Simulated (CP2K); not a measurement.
Runs of CP2K 2026.2 on TaP. Symmetry: F-43m, No. 216, cubic system. Conventional cell: a = 5.573 Å, b = 5.573 Å, c = 5.573 Å, α = 90.00°, β = 90.00°, γ = 90.00°. Ta (site symmetry -43m) is surrounded by 4 P at 2.41 Å. P (site symmetry -43m) has 4 Ta at 2.41 Å as nearest neighbours. The cell was built by a generator and needn't be a form met in nature.

```tsv
potentials or basis	ADDED_MOS	gap on the mesh (eV)	pressure (GPa)
POTENTIAL_UZH Ta GTH-PBE-q13, P GTH-PBE-q5; DZVP-MOLOPT-PBE-GTH basis	[13]	none	-0.3
POTENTIAL_UZH Ta GTH-PBE-q13, P GTH-PBE-q5; TZVP-MOLOPT-PBE-GTH basis	[13]	none	(b)
GTH_POTENTIALS Ta GTH-PBE-q13, P GTH-PBE-q5; TZVP-MOLOPT-SR-GTH, TZVP-MOLOPT-GTH basis	[13]	none	-0.7
GTH_POTENTIALS Ta GTH-PBE-q13, P GTH-PBE-q5; DZVP-MOLOPT-SR-GTH basis	[13]	none	(a)
POTENTIAL_UZH Ta GTH-PBE-q13, P GTH-PBE-q5; TZV2P-MOLOPT-PBE-GTH basis	[13]	none	-0.7
GTH_POTENTIALS Ta GTH-PBE-q13, P GTH-PBE-q5; SZV-MOLOPT-SR-GTH basis	[5]	none	6.0
POTENTIAL_UZH Ta GTH-PBE-q13, P GTH-PBE-q5; ccGRB-D basis	[13]	none	1.0
```

Alike in all rows: task single point; level PBE; no spin polarisation; cell as given; k mesh 8 × 8 × 8; smearing fermi-dirac 0.05 eV.

Question: Estimate the missing entries.

Answer: (a) -0.4; (b) -0.5.

Caveats: the basis of atomic orbitals isn't converged, which shifts pressures, moduli and gaps; a minimal basis gives rough bond lengths, pressures and levels (some runs).

A k mesh can miss the band edges, and the runs leave out spin-orbit coupling on Ta.

A gap of «none» marks a metal or a gap under the smearing width.

Run times: 7 timed runs behind this (PBE single point; inputs of 2 atoms) needed 8.9 to 57 s of wall time each (median 32 s), on one thread of Arm Neoverse V2. Launch command: `OMP_NUM_THREADS=1 cp2k.psmp -i tap_scf.inp -o tap_scf.out`. The hosts were shared with other jobs, which can slow a run.
